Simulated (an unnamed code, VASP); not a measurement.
One calculation of CuO, two programs

INCAR

```
SYSTEM = CuO
  ALGO = Normal
  EDIFF = 1E-6
  ENCUT = 520
  GGA = PE
  ISIF = 2
  ISMEAR = -1
  LASPH = .True.
  LCHARG = .True.
  LELF = .True.
  LREAL = .False.
  LVHAR = .True.
  LWAVE = .False.
  NBANDS = 16
  NELM = 80
  PREC = Accurate
  SIGMA = 0.05
```

The input KPOINTS:

```
k-points
0
Gamma
  9 9 9
  0 0 0
```

Contents of POSCAR:

```
CuO
1.0
    2.5525506100      0.0000000000      0.0000000000
    0.0000000000      2.5525506100      0.0000000000
    0.0000000000      0.0000000000      2.6036016222
Cu O
1 1
Direct
    0.0000000000      0.0000000000      0.0000000000
    0.5000000000      0.5000000000      0.5000000000
```

The input input.yaml:

```yaml
crystal:
  lattice:
    - [2.55255061, 0.0, 0.0]
    - [0.0, 2.55255061, 0.0]
    - [0.0, 0.0, 2.6036016222]
  atoms:
    - { symbol: Cu, position: [0.0, 0.0, 0.0] }
    - { symbol: O, position: [0.5, 0.5, 0.5] }
hamiltonian:
  xc: pbe
  pseudopotentials: { kind: paw }
kpoints:
  mp_grid: { grid: [9, 9, 9] }
  band_path:
    path:
      - [[0.0, 0.0, 0.0], [0.0, 0.5, 0.0], [0.5, 0.5, 0.0], [0.0, 0.0, 0.0], [0.0, 0.0, 0.5], [0.0, 0.5, 0.5], [0.5, 0.5, 0.5], [0.0, 0.0, 0.5]]
      - [[0.0, 0.5, 0.0], [0.0, 0.5, 0.5]]
      - [[0.5, 0.5, 0.0], [0.5, 0.5, 0.5]]
    npoints: 14
scf:
  occupations: { method: fermi_dirac, width: 0.05 }
  n_extra_bands: 6
output:
  forces: true
  stress: true
  eigenvalues: true
  fatbands: false
```

Measurements of this composition are mostly on another form, of space group No. 15.

Alike in both runs: functional PBE; k mesh 9 × 9 × 9; occupations fermi-dirac, width 0.05 eV; no spin polarisation.

```csv
,VASP,unnamed code
version,VASP 6.6.1,unnamed code
potentials or method,"VASP PAW PBE potentials, release 64 (Cu, O)",unnamed-code PAW
plane-wave cutoff (eV),520,420
valence electrons in the cell,17,25
task,single point,band structure
```

The unnamed code gave:

| Quantity | Value |
| --- | --- |
| gap on the k mesh at the Fermi level (eV) | none |
| pressure (GPa) | 15.9 |
| largest component of the traceless stress (GPa) | 4.06 |

Task: Estimate VASP's values.

Result: gap on the k mesh at the Fermi level (eV): none; pressure (GPa): 16.1; largest component of the traceless stress (GPa): 4.03.

A gap of «none» marks a metal or a gap that the smearing closes. The two sets of potentials don't hold the same shells in valence.

Caveats: an odd number of electrons without spin polarisation forces a metal; a magnetic or distorted state may lie lower; the run has no spin polarisation; semilocal functionals often make such compounds metallic where correlation or magnetic order opens a gap, which also shifts bond lengths; so large a pressure means that the cell lies far from this level's equilibrium, or that cutoff or potentials fall short (VASP); the pressure holds a Pulay correction of +0.8 GPa for the finite cutoff (unnamed code).

How long it took:

- unnamed code: 1.5 s of wall time on 2 threads of an Arm Neoverse V1, started by `dft run input.yaml --threads 2 --pin off --max-ram 5632MiB --backend cpu --events-out ev --progress --plain --runs-dir out`.

Each run was timed once on a shared host, so it is rough. A run may also have computed things that aren't shown. The unnamed code was a development build.
